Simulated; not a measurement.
Level of theory: DFT PBE, scalar-relativistic, plane waves, PAW. All cells share a 420 eV cutoff and Γ-centred k meshes spaced at most about 0.3 Å⁻¹ (about 0.25 or finer for metals, 2π included). Spin is collinear in cells that carry moments; the others ran without spin or lost their moments.

Each guess is relaxed in cell and atoms at zero pressure, on a coarse mesh first where it starts far from rest and then on a converged one. The steps can't lower the symmetry of the start, but it can rise. Energies are static (0 K, no zero-point motion).

Two unrelaxed guesses for Ti₄HBr:

Guess 1. (collinear spin from parallel moments)

```
Ti H Br
1.0
     3.84134    0.00000    0.00000
     0.00000    3.84134    0.00000
     0.00000    0.00000    5.56104
Ti H Br
4 1 1
Direct
  0.50000 0.00000 0.73128
  0.00000 0.50000 0.26872
  0.50000 0.00000 0.26872
  0.00000 0.50000 0.73128
  0.50000 0.50000 0.50000
  0.00000 0.00000 0.00000
```

Guess 2. (collinear spin from parallel moments)

```
Ti H Br
1.0
     0.00000    3.54568    3.54568
     3.54568    0.00000    3.54568
     3.54568    3.54568    0.00000
Ti H Br
4 1 1
Direct
  0.37486 0.37486 0.87541
  0.87541 0.37486 0.37486
  0.37486 0.37486 0.37486
  0.37486 0.87541 0.37486
  0.75000 0.75000 0.75000
  0.00000 0.00000 0.00000
```

Task: Do they relax into the same structure? If not, which is lower?

Result: No. Guess 1 ends lower, by 0.58 eV/atom. Guess 1: P4/mmm at 13.7 Å³/atom → P4/mmm at 16.6 Å³/atom; Guess 2: F-43m at 14.9 Å³/atom → F-43m at 18.8 Å³/atom. The shortest distance is 2.28 Å (Ti–H) in the end of guess 1 and 2.64 Å (Ti–Ti) in the end of guess 2. End of guess 1. Conventional cell: a = 3.717 Å, c = 7.212 Å. Ti is surrounded by 2 H at 2.28 Å, 5 Ti at 2.63–2.64 Å and 2 Br at 2.95 Å; H has 8 Ti at 2.28 Å; around Br lie 8 Ti at 2.95 Å. End of guess 2. Conventional cell: a = 7.670 Å. Ti has 6 Ti at 2.64–2.79 Å, 3 H at 3.17 Å and 3 Br at 3.19 Å; H has 12 Ti at 3.17 Å and 4 Br at 3.32 Å (long contacts); Br is surrounded by 12 Ti at 3.19 Å and 4 H at 3.32 Å.

Ends held by symmetry can be saddle points. Neither end is the lowest form computed: that has space group P2_1 (No. 4) and lies 0.49 eV/atom below the better end. Even the lowest of the cells shown lies +0.37 eV/atom against the elements. With hydrogen, zero-point motion can shift such differences by 10 meV/atom or more. Another magnetic order may lie lower. Some types were kept out of the candidates beforehand, so the set may lack a known form.
